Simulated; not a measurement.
Computed with an electronic-structure code, DFT PBE, scalar-relativistic, plane waves, PAW. Cutoff 420 eV, Γ-centred meshes of about 0.25 Å⁻¹ or finer for metals and 0.3 Å⁻¹ for insulators (2π included), Gaussian smearing. No spin polarisation.

All energies are static (0 K, no zero-point motion).

Two relaxed structures of LaNbO:

A.

```xyz
6
Lattice="3.6047 0.0000 0.0000 0.0000 3.6047 0.0000 0.0000 0.0000 8.4253" Properties=species:S:1:pos:R:3 pbc="T T T"
La    1.8024    0.0000    7.0459
La    0.0000    1.8024    1.3794
Nb    0.0000    1.8024    4.7805
Nb    1.8024    0.0000    3.6448
O     0.0000    1.8024    7.0644
O     1.8024    0.0000    1.3609
```

B.

```xyz
3
Lattice="3.6857 0.0000 0.0000 0.0000 3.6857 0.0000 0.0000 0.0000 4.1584" Properties=species:S:1:pos:R:3 pbc="T T T"
La    1.8428    1.8428    2.0792
Nb    0.0000    0.0000    0.0000
O     0.0000    0.0000    2.0792
```

Question: Which would you expect to be lower, and how large is the difference?

Answer: A is lower, by 272 meV/atom. A has space group P4/nmm (No. 129), 18.2 Å³/atom and no gap on its mesh; B has space group P4/mmm (No. 123), 18.8 Å³/atom and no gap. Counting O atoms around La and Nb (those within 1.25 times the shortest such distance or 1.15 times the sum of covalent radii, 1.27 where that leaves under three), A has La 5, Nb 1 and B has La 4, Nb 2. The denser one is the lower, and pressure would at first widen the difference. In A, around La lie 4 O at 2.55 Å, 1 O at 2.74 Å, 5 Nb at 3.40–3.41 Å and 8 La at 3.60–3.76 Å; around Nb lie 1 O at 2.28 Å, 4 Nb at 2.79 Å, 5 La at 3.40–3.41 Å and 4 Nb at 3.60 Å; O is surrounded by 1 Nb at 2.28 Å, 4 La at 2.55 Å and 1 La at 2.74 Å. In B, around La lie 4 O at 2.61 Å, 8 Nb at 3.33 Å, 4 La at 3.69 Å and 2 La at 4.16 Å; Nb is surrounded by 2 O at 2.08 Å, 8 La at 3.33 Å and 4 Nb at 3.69 Å; O has 2 Nb at 2.08 Å and 4 La at 2.61 Å. Both come from trial cells of a structure search.

A magnetic state wasn't ruled out in cells without spin, among them P4/mmm. With atoms moved at random, A came back. B had no clear such test and can be a saddle point.

Wall time of the runs, where recorded: PBE cell relaxation (2 runs, 3 to 6 atoms), 45 s to 2 min each on one thread; PBE phonon run, 6.2 min on 3 threads. They ran on Arm Neoverse V1. Launch command of the longest: `dft run input.yaml --threads 3 --pin off --max-ram 7680MiB --backend cpu --events-out ev --progress --plain --runs-dir out`. This isn't a like-for-like benchmark. The hosts were shared with other jobs. The program was a development build.
